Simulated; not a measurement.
# What settings do to one calculation: chalcopyrite alloy of ZnGeP2 and CdGeP2 (0 of 4 Zn sites exchanged), 16 atoms with displaced atoms

unnamed code (PAW, plane waves), atoms fixed. The base input:

```yaml
crystal:
  lattice:
    - [5.441492, -0.000063, -0.000022]
    - [-0.000063, 5.441492, -0.000022]
    - [-0.000043, -0.000043, 10.716289]
  atoms:
    - { symbol: Zn, position: [0.998876, 0.000704, 0.002688] }
    - { symbol: Zn, position: [0.004069, 0.500670, 0.249023] }
    - { symbol: Zn, position: [0.499334, 0.000998, 0.748905] }
    - { symbol: Zn, position: [0.497653, 0.506765, 0.499991] }
    - { symbol: Ge, position: [0.001627, 0.002158, 0.500902] }
    - { symbol: Ge, position: [0.501488, 0.999486, 0.248058] }
    - { symbol: Ge, position: [0.503551, 0.503313, 0.999512] }
    - { symbol: Ge, position: [0.002184, 0.499055, 0.746930] }
    - { symbol: P, position: [0.247763, 0.252766, 0.124155] }
    - { symbol: P, position: [0.249419, 0.254168, 0.626338] }
    - { symbol: P, position: [0.743925, 0.746863, 0.121524] }
    - { symbol: P, position: [0.744983, 0.251477, 0.376451] }
    - { symbol: P, position: [0.240329, 0.757007, 0.376059] }
    - { symbol: P, position: [0.243751, 0.745602, 0.877758] }
    - { symbol: P, position: [0.749483, 0.749952, 0.624415] }
    - { symbol: P, position: [0.746725, 0.257623, 0.876172] }
kpoints:
  mp_grid: { grid: [2, 2, 2], shift: [0.5, 0.5, 0.5] }
hamiltonian:
  xc: pbesol
scf:
  occupations: { method: fermi_dirac, width: 0.01 }
output:
  forces: true
  eigenvalues: true
  stress: true
  populations: true
```

Command:

```sh
dft run in.yaml --threads 7 --pin off --max-ram 13300MiB --runs-dir r --events-out ev --progress --plain
```

It converged in 10 iterations and 4.2 s of wall time on 7 threads of a Neoverse-V2 processor, on a host shared with other runs; peak host memory 1 GiB; largest force component 0.67 eV/Å, pressure -0.37 GPa. The cutoff was the default, 420 eV. The base isn't a converged reference: it has few k points, and its atoms are unrelaxed. Each run below changes the keys shown and caps the iterations.

```csv
run,changed,ending,iterations,free energy less the base (meV per atom),rms change of forces (eV/Å),change of pressure (GPa),"wall time (s, shared host)"
1,"xc revpbe, xc_grid 3 (2 is the default), ecutrho_ratio 6, max_iter 60",converged,9,other zero,0.053,4.78,3.7 CPU
2,"max_iter 60, total_charge 2",converged,10,other zero,0.149,0.64,3.3 CPU
3,"max_iter 60, k points the Γ point alone",converged,10,353.6,0.389,2.70,1.6 CPU
4,"accuracy high, max_iter 70",converged,13,0.0,0.000,0.00,3.8 CPU
5,"initial_magnetization 2, mixing algorithm broyden, max_iter 90, k points a 2×2×1 mesh centred on Γ",converged,15,69.8,0.084,0.46,4 CPU
6,"accuracy high, max_iter 60",converged,13,0.0,0.000,0.00,3.4 CPU
```

«Other zero»: another functional, charge or dispersion term moves the zero of energy, so the difference says nothing of accuracy.

Question: Which changes leave the result alone, and which of the same physical model moves the forces most?

Answer: The forces move by under 0.002 eV/Å in runs 4, 6. Run 3 (max_iter 60, k points the Γ point alone) moves them most among the runs with the same functional, charge and dispersion term, by 0.389 eV/Å.
